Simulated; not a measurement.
Computed with DFT PBE, scalar-relativistic, plane waves, PAW. All cells share a 420 eV cutoff and Γ-centred k meshes spaced at most about 0.3 Å⁻¹ (about 0.25 or finer for metals, 2π included). No spin polarisation.

Each guess is relaxed in cell and atoms at zero pressure, on a coarse mesh first where it starts far from rest and then on a converged one. The steps can't lower the symmetry of the start, but it can rise. Energies are static (0 K, no zero-point motion).

Two unrelaxed guesses for LiSe₃:

A.

```yaml
crystal:
  lattice:
    - [4.38927, 0.00000, 0.00000]
    - [0.00000, 4.38927, 0.00000]
    - [0.00000, 0.00000, 5.47879]
  atoms:
    - { symbol: Li, position: [0.00000, 0.00000, 0.00000] }
    - { symbol: Se, position: [0.50000, 0.50000, 0.20032] }
    - { symbol: Se, position: [0.50000, 0.50000, 0.79968] }
    - { symbol: Se, position: [0.00000, 0.00000, 0.50000] }
```

B.

```yaml
crystal:
  lattice:
    - [5.83792, 0.00000, 0.00000]
    - [-2.91896, 5.05578, 0.00000]
    - [0.00000, 0.00000, 5.96599]
  atoms:
    - { symbol: Li, position: [0.00000, 0.00000, 0.50000] }
    - { symbol: Se, position: [0.66667, 0.33333, 0.71295] }
    - { symbol: Se, position: [0.66667, 0.33333, 0.28705] }
    - { symbol: Se, position: [0.66667, 0.33333, 0.00000] }
```

Question: Do they relax into the same structure? If not, which is lower?

Answer: No. B ends lower, by 89 meV/atom. A: P4/mmm at 26.4 Å³/atom → P4/mmm at 21.5 Å³/atom; B: P-6m2 at 44.0 Å³/atom → P-6m2 at 25.4 Å³/atom. Counting Se atoms around Li (those within 1.25 times the shortest such distance or 1.15 times the sum of covalent radii, 1.27 where that leaves under three; a plus sign parts nearer from farther groups), the end of A has Li 2+8 and the end of B has Li 6. The end of A holds Se–Se pairs (shortest 2.33 Å); the end of B holds Se–Se chains (shortest 2.43 Å). End of A. Conventional cell: a = 3.972 Å, c = 5.460 Å. Around Li lie 2 Se at 2.73 Å and 8 Se at 3.04 Å; Se on a site of symmetry 4mm is surrounded by 1 Se at 2.33 Å, 4 Li at 3.04 Å and 5 Se at 3.13–3.22 Å; around Se on a site of symmetry 4/mmm lie 2 Li at 2.73 Å and 8 Se at 3.22 Å. End of B. Conventional cell: a = 3.964 Å, c = 7.468 Å. Around Li lie 6 Se at 2.63 Å; around Se on a site of symmetry 3m lie 1 Se at 2.43 Å, 1 Se at 2.60 Å and 3 Li at 2.63 Å; Se on a site of symmetry -6m2 has 2 Se at 2.43 Å.

Ends held by symmetry can be saddle points. Neither end is the lowest form computed: that has space group R-3m (No. 166) and lies 70 meV/atom below the better end. In P-6m2, P4/mmm an odd number of electrons in the primitive cell allows no gap without spin; a larger cell or a magnetic state could open one. Some structure types and database cells were kept out of the candidates from the start, so a known form may be missing.
